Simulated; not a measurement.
The calculation used DFT PBE, scalar-relativistic, plane waves, PAW. All cells share a 420 eV cutoff and Γ-centred k meshes spaced at most about 0.3 Å⁻¹ (about 0.25 or finer for metals, 2π included). No spin polarisation.

Temperature and zero-point effects are left out.

Compare these two cells of Ga2PtS4, each relaxed at this level.

A.

Space group P-3m1 (No. 164). a = 3.774 Å, b = 3.774 Å, c = 12.856 Å, α = 90.00°, β = 90.00°, γ = 120.00°
```
atom  site  symmetry       x       y       z
  Ga    2d       3m.  0.6667  0.3333  0.2725
  Pt    1a      -3m.  0.0000  0.0000  0.0000
   S    2d       3m.  0.3333  0.6667  0.3498
   S    2d       3m.  0.6667  0.3333  0.0914
```

B.

Space group P3m1 (No. 156). a = 3.602 Å, b = 3.602 Å, c = 15.123 Å, α = 90.00°, β = 90.00°, γ = 120.00°
```csv
atom,site,symmetry,x,y,z
Ga,1b,3m.,0.3333,0.6667,0.4183
Ga,1b,3m.,0.3333,0.6667,0.5817
Pt,1a,3m.,0.0000,0.0000,0.0000
S,1c,3m.,0.6667,0.3333,0.9197
S,1b,3m.,0.3333,0.6667,0.0803
S,1a,3m.,0.0000,0.0000,0.3458
S,1a,3m.,0.0000,0.0000,0.6542
```

Problem. Which is lower in energy, and by how much?

Solution. B is lower, by 105 meV/atom. A has space group P-3m1 (No. 164), 22.7 Å³/atom and no gap on its mesh; B has space group P3m1 (No. 156), 24.3 Å³/atom and a gap of 1.53 eV. Counting S atoms around Ga and Pt (those within 1.25 times the shortest such distance or 1.15 times the sum of covalent radii), A has Ga 4, Pt 6 and B has Ga 3, Pt 6. In A, Ga has 4 S at 2.33–2.40 Å; around Pt lie 6 S at 2.48 Å; around S on its first site lie 3 Ga at 2.40 Å; 1 more site not described. In B, Ga on its first site has 3 S at 2.35 Å and 1 Ga at 2.47 Å; Pt has 6 S at 2.41 Å; around S on its first site lie 3 Pt at 2.41 Å; 4 more sites not described. Both come from invented guesses.

No dispersion correction is applied, so the spacing and binding between layers, chains or molecules are poorly described (P-3m1, P3m1), and this can change margins and order among such cells. These runs have no spin–orbit coupling, which can matter for Pt. Kohn–Sham gaps at this level usually fall short of measured ones. Cells relaxed within their symmetry can be saddle points.
